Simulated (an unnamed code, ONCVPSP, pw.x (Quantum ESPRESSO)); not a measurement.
**pw.x on diamond Ge: one setting changed**

Potential: optimised norm-conserving Vanderbilt (ONCV), ONCVPSP 4.0.1.1 (patched build), LDA (Perdew-Wang 92); core [Ar] 3d10, reference 4s1.5 4p2.5; waves: 4s: rc 1.85 bohr, ncon 4, nbas 7, qcut 4.3 1/bohr, local; 4p: rc 2.25 bohr, ncon 4, nbas 8, qcut 3.9 1/bohr, 1 projector; d scattering state at 0.03 Ha: rc 2.25 bohr, ncon 5, nbas 9, qcut 4.6 1/bohr, 2 projectors, debl 3.7 Ha; local part: the s channel; core correction: Teter function, fcfact 4.5, rcfact 1.24.

The reference run (k-mesh 8³, cutoffs 60/240 Ry, Fermi–Dirac 0.01 Ry, mixing_beta 0.4, conv_thr 1e-9, no spin) gives -0.68 GPa at 22.222 Å³/atom, where all-electron LAPW gives 0.06 GPa. This run, with its own iteration cap, changes ecutrho/ecutwfc to 1.2, a wrong or extreme entry chosen on purpose.

```
&control
  calculation='scf', prefix='x', pseudo_dir='./', outdir='./tmp', tstress=.true., disk_io='none'
/
&system
  ibrav=0, nat=2, ntyp=1, ecutwfc=60, ecutrho=72, nbnd=11,
  occupations='smearing', smearing='fd', degauss=0.01
/
&electrons
  conv_thr=1e-09, mixing_beta=0.4, electron_maxstep=70
/
ATOMIC_SPECIES
Ge 1.0 Ge.UPF
CELL_PARAMETERS angstrom
  0.00000000 2.81143285 2.81143285
  2.81143285 0.00000000 2.81143285
  2.81143285 2.81143285 0.00000000
ATOMIC_POSITIONS crystal
Ge 0.0000 0.0000 0.0000
Ge 0.2500 0.2500 0.2500
K_POINTS automatic
8 8 8 0 0 0
```

```bash
pw.x < Ge.scf.in > Ge.scf.out
```

Question: How does the run end?

Answer: It converges in 11 iterations; the free energy moves by -7.6 meV/atom and the pressure by +0.04 GPa. Below 4 the density is truncated and F is no longer variational, so a small shift in one case is no licence.

```
Message from routine set_cutoff:
     ecutrho < 4*ecutwfc, are you sure?
     Message from routine setup:
     using ibrav=0 with symmetry is DISCOURAGED, use correct ibrav instead
     lattice parameter (alat)  =       7.5135  a.u.
     unit-cell volume          =     299.9230 (a.u.)^3
     number of electrons       =         8.00
     number of Kohn-Sham states=           11
     kinetic-energy cutoff     =      60.0000  Ry
     charge density cutoff     =      72.0000  Ry
     scf convergence threshold =      1.0E-09
     Exchange-correlation= SLA  PW   NOGX NOGC
     number of k points=    29  Fermi-Dirac smearing, width (Ry)=  0.0100
     Message from routine gk_sort:
     unexpected exit from do-loop
     Message from routine gk_sort:
     unexpected exit from do-loop
     iteration #  1     ecut=    60.00 Ry     beta= 0.40
     total energy              =     -18.26547229 Ry
     estimated scf accuracy    <       0.05645031 Ry
     iteration #  2     ecut=    60.00 Ry     beta= 0.40
     total energy              =     -18.26050548 Ry
     estimated scf accuracy    <       0.01497875 Ry
     iteration #  3     ecut=    60.00 Ry     beta= 0.40
     negative rho (up, down):  1.231E-05 0.000E+00
     total energy              =     -18.26237119 Ry
     estimated scf accuracy    <       0.00012761 Ry
     iteration #  4     ecut=    60.00 Ry     beta= 0.40
     c_bands:  1 eigenvalues not converged
     c_bands:  1 eigenvalues not converged
     c_bands:  1 eigenvalues not converged
     c_bands:  1 eigenvalues not converged
     c_bands:  2 eigenvalues not converged
     c_bands:  2 eigenvalues not converged
     [... 4 repeated lines left out ...]
     negative rho (up, down):  2.027E-05 0.000E+00
     total energy              =     -18.26312951 Ry
     estimated scf accuracy    <       0.00000776 Ry
     iteration #  5     ecut=    60.00 Ry     beta= 0.40
     [... 2 repeated lines left out ...]
     negative rho (up, down):  1.547E-05 0.000E+00
     total energy              =     -18.26312910 Ry
     estimated scf accuracy    <       0.00001363 Ry
     iteration #  6     ecut=    60.00 Ry     beta= 0.40
     negative rho (up, down):  1.583E-05 0.000E+00
     total energy              =     -18.26313019 Ry
     estimated scf accuracy    <       0.00000494 Ry
     iteration #  7     ecut=    60.00 Ry     beta= 0.40
     negative rho (up, down):  1.588E-05 0.000E+00
     total energy              =     -18.26313081 Ry
     estimated scf accuracy    <          1.3E-09 Ry
     iteration #  8     ecut=    60.00 Ry     beta= 0.40
     negative rho (up, down):  1.587E-05 0.000E+00
     total energy              =     -18.26313087 Ry
     estimated scf accuracy    <       0.00000013 Ry
     iteration #  9     ecut=    60.00 Ry     beta= 0.40
     negative rho (up, down):  1.587E-05 0.000E+00
     total energy              =     -18.26313087 Ry
     estimated scf accuracy    <       0.00000001 Ry
     iteration # 10     ecut=    60.00 Ry     beta= 0.40
     negative rho (up, down):  1.587E-05 0.000E+00
     total energy              =     -18.26313087 Ry
     estimated scf accuracy    <          2.8E-09 Ry
     iteration # 11     ecut=    60.00 Ry     beta= 0.40
     negative rho (up, down):  1.587E-05 0.000E+00
     the Fermi energy is     5.6843 ev
!    total energy              =     -18.26313087 Ry
     estimated scf accuracy    <          4.2E-10 Ry
     smearing contrib. (-TS)   =      -0.00069514 Ry
     The total energy is F=E-TS. E is the sum of the following terms:
     one-electron contribution =       4.21892645 Ry
     hartree contribution      =       1.14602540 Ry
     xc contribution           =      -7.40465179 Ry
     ewald contribution        =     -16.22273579 Ry
     convergence has been achieved in  11 iterations
     negative rho (up, down):  1.587E-05 0.000E+00
          total   stress  (Ry/bohr**3)                   (kbar)     P=       -6.36
     Message from routine punch:
     Nothing written, as per user request (disk_io='none')
```

The run took about 9.7 s on one core of a shared host (Neoverse-V1, 32 threads, 247 GiB, load 24).

Quantum ESPRESSO was version 7.5.
